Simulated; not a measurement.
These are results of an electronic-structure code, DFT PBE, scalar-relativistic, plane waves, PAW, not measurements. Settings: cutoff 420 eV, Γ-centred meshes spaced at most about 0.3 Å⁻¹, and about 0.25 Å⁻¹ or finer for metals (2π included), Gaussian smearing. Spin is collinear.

These are static total energies at zero pressure.

Two forms of Co₂Ru were relaxed alike.

A. (parallel moments up to 1.6 μB) Space group P-3m1 (No. 164), trigonal, a = 2.620 Å, c = 12.169 Å. Around Ru lie 3 Co at 2.58 Å and 9 Ru at 2.62–2.63 Å; around Co on its first site lie 3 Co at 2.47 Å, 3 Ru at 2.58 Å and 6 Co at 2.62 Å; around Co on its second site lie 12 Co at 2.47–2.62 Å.

B. (parallel moments up to 1.3 μB) Space group P-62m (No. 189), hexagonal, a = 4.470 Å, c = 4.105 Å. Ru has 9 Co at 2.55–2.58 Å and 3 Ru at 2.58 Å; Co on a site of symmetry -62m has 6 Co at 2.51 Å and 6 Ru at 2.58 Å; Co on a site of symmetry m2m is surrounded by 8 Co at 2.51–2.62 Å and 4 Ru at 2.55 Å.

Task: Which arrangement of the elements on these sites is preferred, and by what margin?

Result: A is lower, by 21 meV/atom. The two share one framework of sites and differ in which element sits where. A has Ru and Co ordered on hcp sites, space group P-3m1 (No. 164), 12.1 Å³/atom and no gap on its mesh; B has Ru and Co ordered on hcp sites, space group P-62m (No. 189), 11.8 Å³/atom and no gap. Counting all near atoms (those within 1.25 times the shortest distance at each site), A and B both have Co 12, Ru 12. Even the lower one lies +0.10 eV/atom against the reference forms of the elements (uncorrected), so neither is stable at this level. Both come from invented guesses.

For metals, differences of a few meV/atom aren't resolved. Another magnetic order may lie lower. Cells relaxed within their symmetry can be saddle points.
